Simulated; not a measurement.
An input:

```yaml
crystal:
  lattice:
    - [-3.3520704149, 3.3480182189, 1.3580276062]
    - [3.3480182189, -3.3520704149, 1.3580276062]
    - [1.7121618105, 1.7121618105, -1.3654492107]
  atoms:
    - { symbol: Pd, position: [0.9999203505, 7.96495e-05, 0.0], spin: 0.5 }
    - { symbol: Pd, position: [0.7500796495, 0.2499203505, 0.5], spin: -0.5 }
hamiltonian:
  xc: pbe
  pseudopotentials:
    kind: paw
    paw:
      Pd: "pseudopotentials/Pd.paw"
basis:
  ecutwfc: 420
  fft_grid_basis: typed
kpoints:
  mp_grid: { grid: [22, 22, 21], shift: [0, 0, 0] }
magnetization:
  spin_polarized: true
scf:
  occupations: { method: fermi_dirac, width: 0.05 }
```

Output

```
Engine: dft, x86_64-unknown-linux-gnu
Pseudopotentials: kind: paw
Pseudopotential: Pd, paw, valence charge 18, recommended cutoff 420 eV (normal) 
Functional definition: PBE
  parameter kappa = 0.804
  parameter beta = 0.06672455060314922
  exchange = pbe_x(kappa = kappa, mu = beta*pi^2/3)
  correlation = pbe_c(beta = beta)
Crystal: 2 atoms, lattice volume = 31.121 Å³
Basis set: ecut = 420 eV, 611 PW (Γ)
Bands: 23, of which v1, the nominal top of the filled ones, is band 18 counted from 1 (17 counted from 0)
Symmetry: 2 space group operations
Space group: C2 (ITA 5), of the structure as read, at distance tolerance 3.1e-5 Å
Magnetic group: BNS 15.88 (UNI 95), of the structure as read, at distance tolerance 3.1e-5 Å
k-points: 2663 of 10164 (time reversal used)
Non-local potential: Pd, projectors of the file, l = 0: 2, l = 1: 2, l = 2: 2, l = 3: 1
PAW form: soft (Blöchl's): semilocal exchange-correlation on the pseudo side does not see the compensation charge
PAW one-centre angular grid: Pd, 590 points (default); XC on 64 Gauss nodes
Initial density: superposition of atomic densities (chi_scale 0.1, normalization cell)
Starting moments: Σ|m| = 1 μB on 2 of 2 sites
Starting magnetic order: antiferromagnet; an inversion exchanges its spin sublattices: spin-degenerate at every k-point
Initial wavefunctions: pseudopotential atomic-orbital guess
Functional: x = pbe(κ = 0.804, μ = 0.2195149727645171), c = pbe(β = 0.06672455060314922)
SCF iter   1: F=—  HF=-13947.391020 eV  |F-HF|=—  |Δ(HF+E_count)|=         —  Δρ=7.89e-2 (↑7.89e-2 ↓7.89e-2)  dr2=7.26e0  dr2_m=1.46e-1  M=-0.000 μB ∫|m|=0.369 μB  β_m=0.30  ethr=3.10e-3  ⟨swp⟩=5.2  Hψ=519991  notcnv=0
spin=Collinear: Kerker preconditioning applied to the charge; magnetization (m = ρ↑ − ρ↓) channel mixes plain (no charge-response kernel on spin).
SCF iter   2: F=—  HF=-13946.142300 eV  |F-HF|=—  |Δ(HF+E_count)|=    1.25e0  Δρ=4.69e-2 (↑4.69e-2 ↓4.69e-2)  dr2=2.42e0  dr2_m=8.62e-2  M=0.000 μB ∫|m|=0.324 μB  β_m=0.30  ethr=3.10e-3  ⟨swp⟩=2.5  Hψ=249261  notcnv=0  defer=1844
SCF iter   3: F=—  HF=-13945.553408 eV  |F-HF|=—  |Δ(HF+E_count)|=   5.89e-1  Δρ=1.98e-2 (↑1.98e-2 ↓1.98e-2)  dr2=1.08e-1  dr2_m=5.11e-2  M=0.000 μB ∫|m|=0.285 μB  β_m=0.30  ethr=3.10e-3  ⟨swp⟩=2.2  Hψ=199161  notcnv=0  defer=1844
SCF iter   4: F=—  HF=-13945.561827 eV  |F-HF|=—  |Δ(HF+E_count)|=   8.42e-3  Δρ=1.11e-2 (↑1.11e-2 ↓1.11e-2)  dr2=4.57e-3  dr2_m=3.35e-2  M=0.000 μB ∫|m|=0.244 μB  β_m=0.30  ethr=3.01e-4  ⟨swp⟩=2.0  Hψ=274686  notcnv=0  defer=2262
SCF iter   5: F=—  HF=-13945.567110 eV  |F-HF|=—  |Δ(HF+E_count)|=   5.28e-3  Δρ=8.99e-3 (↑8.99e-3 ↓8.99e-3)  dr2=1.41e-3  dr2_m=2.21e-2  M=0.000 μB ∫|m|=0.210 μB  β_m=0.30  ethr=1.27e-5  ⟨swp⟩=2.2  Hψ=170671  notcnv=0  defer=2262
SCF iter   6: F=—  HF=-13945.570453 eV  |F-HF|=—  |Δ(HF+E_count)|=   3.34e-3  Δρ=7.23e-3 (↑7.23e-3 ↓7.22e-3)  dr2=7.63e-5  dr2_m=1.49e-2  M=0.000 μB ∫|m|=0.181 μB  β_m=0.30  ethr=3.91e-6  ⟨swp⟩=2.0  Hψ=194998  notcnv=0  defer=2262
SCF iter   7: F=—  HF=-13945.572396 eV  |F-HF|=—  |Δ(HF+E_count)|=   1.94e-3  Δρ=5.97e-3 (↑5.97e-3 ↓5.97e-3)  dr2=3.36e-5  dr2_m=1.02e-2  M=0.000 μB ∫|m|=0.156 μB  β_m=0.30  ethr=2.12e-7  ⟨swp⟩=2.0  Hψ=172068  notcnv=0  defer=2262
SCF iter   8: F=—  HF=-13945.573739 eV  |F-HF|=—  |Δ(HF+E_count)|=   1.34e-3  Δρ=4.98e-3 (↑4.98e-3 ↓4.97e-3)  dr2=2.86e-6  dr2_m=7.05e-3  M=0.000 μB ∫|m|=0.135 μB  β_m=0.30  ethr=9.33e-8  ⟨swp⟩=2.2  Hψ=200465  notcnv=0  defer=2262
Mixer restart at iter 8: flushing history
spin-set hold released at iteration 8 (site moments contracting): the magnetisation degrees of freedom join the quasi-Newton model from the next iteration; the mixer history was flushed
SCF iter   9: F=—  HF=-13945.574695 eV  |F-HF|=—  |Δ(HF+E_count)|=   9.57e-4  Δρ=4.17e-3 (↑4.17e-3 ↓4.17e-3)  dr2=1.40e-6  dr2_m=4.96e-3  M=0.000 μB ∫|m|=0.117 μB  β_m=0.42  ethr=7.94e-9  ⟨swp⟩=2.2  Hψ=222166  notcnv=0  defer=2262
SCF iter  10: F=—  HF=-13945.576793 eV  |F-HF|=—  |Δ(HF+E_count)|=   2.10e-3  Δρ=1.72e-3 (↑1.72e-3 ↓1.63e-3)  dr2=5.37e-6  dr2_m=8.01e-4  M=0.000 μB ∫|m|=0.052 μB  β_m=0.82  ethr=3.89e-9  ⟨swp⟩=3.1  Hψ=277254  notcnv=0  defer=2262
SCF iter  11: F=—  HF=-13945.577306 eV  |F-HF|=—  |Δ(HF+E_count)|=   5.13e-4  Δρ=5.20e-4 (↑3.29e-4 ↓5.20e-4)  dr2=3.64e-4  dr2_m=6.10e-6  M=0.000 μB ∫|m|=0.005 μB  β_m=0.69  ethr=3.89e-9  ⟨swp⟩=3.3  Hψ=290339  notcnv=0  defer=2262
SCF iter  12: F=—  HF=-13945.577293 eV  |F-HF|=—  |Δ(HF+E_count)|=   1.34e-5  Δρ=4.20e-4 (↑4.20e-4 ↓2.41e-4)  dr2=1.78e-4  dr2_m=9.96e-6  M=0.000 μB ∫|m|=0.005 μB  β_m=0.66  ethr=3.89e-9  ⟨swp⟩=2.5  Hψ=231357  notcnv=0  defer=2262
SCF iter  13: F=—  HF=-13945.577292 eV  |F-HF|=—  |Δ(HF+E_count)|=   1.24e-6  Δρ=1.78e-4 (↑1.78e-4 ↓1.03e-4)  dr2=3.21e-5  dr2_m=1.82e-6  M=0.000 μB ∫|m|=0.002 μB  β_m=0.83  ethr=3.89e-9  ⟨swp⟩=2.0  Hψ=215118  notcnv=0  defer=2262
SCF iter  14: F=—  HF=-13945.577292 eV  |F-HF|=—  |Δ(HF+E_count)|=   1.72e-7  Δρ=3.86e-5 (↑3.86e-5 ↓2.27e-5)  dr2=1.50e-6  dr2_m=8.78e-8  M=0.000 μB ∫|m|=0.001 μB  β_m=0.83  ethr=3.89e-9  ⟨swp⟩=2.0  Hψ=204670  notcnv=0  defer=2262
SCF iter  15: F=—  HF=-13945.577292 eV  |F-HF|=—  |Δ(HF+E_count)|=   2.66e-9  Δρ=4.39e-6 (↑4.39e-6 ↓2.80e-6)  dr2=1.53e-8  dr2_m=1.65e-9  M=0.000 μB ∫|m|=0.000 μB  β_m=0.82  ethr=2.78e-10  ⟨swp⟩=1.1  Hψ=264630  notcnv=0
```

The run was cut off at its time limit.
